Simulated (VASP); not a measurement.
Crystal: MgB2.

```
CELL_PARAMETERS angstrom
3.86321 0.00000 0.00000
-1.93161 3.34564 0.00000
0.00000 0.00000 4.84778
ATOMIC_POSITIONS crystal
Mg 0.33333 0.66667 0.25000
Mg 0.66667 0.33333 0.75000
B 0.00000 0.00000 0.00000
B 0.00000 0.00000 0.50000
B 0.33333 0.66667 0.75000
B 0.66667 0.33333 0.25000
```

The cell was built by a generator and needn't be a form met in nature.

The cell isn't the ideal one: species swapped into the Dy2Tl type (P6_3/mmc, No. 194).

| Property | Result |
| --- | --- |
| Program | VASP 6.6.1 |
| Task | relaxation of cell and atoms |
| Functional | PBE |
| Potentials or basis | VASP PAW PBE potentials, release 64 (Mg, B) |
| Cutoff | 600 eV |
| k mesh | 12 × 12 × 8 |
| Occupations | gaussian, width 0.1 eV |
| Spin | no spin polarisation |

At the start: pressure -1.4 GPa; volume 10.44 Å³/atom.

Problem. How do energy, volume and symmetry change on relaxing?

Solution. Over 7 steps the energy falls by 10.0 meV/atom and the volume is 10.39 Å³/atom (-0.5 %); space group P6_3/mmc (No. 194, to 0.05 Å).

Step by step:
```
step  energy change (eV)  largest force (eV/Å)  pressure (GPa)  volume (Å³)
   1              0.0000                0.0000           -1.38        62.66
   2             -0.0129                0.0000           -0.26        61.84
   3             -0.0219                0.0000            1.81        60.58
   4             -0.0302                0.0000            1.99        60.55
   5             -0.0441                0.0000            2.75        60.43
   6             -0.0565                0.0000            1.31        61.37
   7             -0.0603                0.0000           -0.03        62.32
```

Final structure:
```
Mg B
1.0
     3.95874    0.00000    0.00000
    -1.97937    3.42837    0.00000
     0.00000    0.00000    4.59166
Mg B
2 4
Cartesian
  0.0000 2.2856 1.1479
  1.9794 1.1428 3.4437
  0.0000 0.0000 4.5917
  3.9587 0.0000 2.2958
  0.0000 2.2856 3.4437
  1.9794 1.1428 1.1479
```

The PBE cell relaxation behind this (6 atoms in its input) took 2.9 min of wall time on one MPI rank of Intel Xeon Platinum 8559C (Emerald Rapids). Launch command: `mpirun -np 1 vasp_std > vasp.out`. The host was shared, so the time is rough.
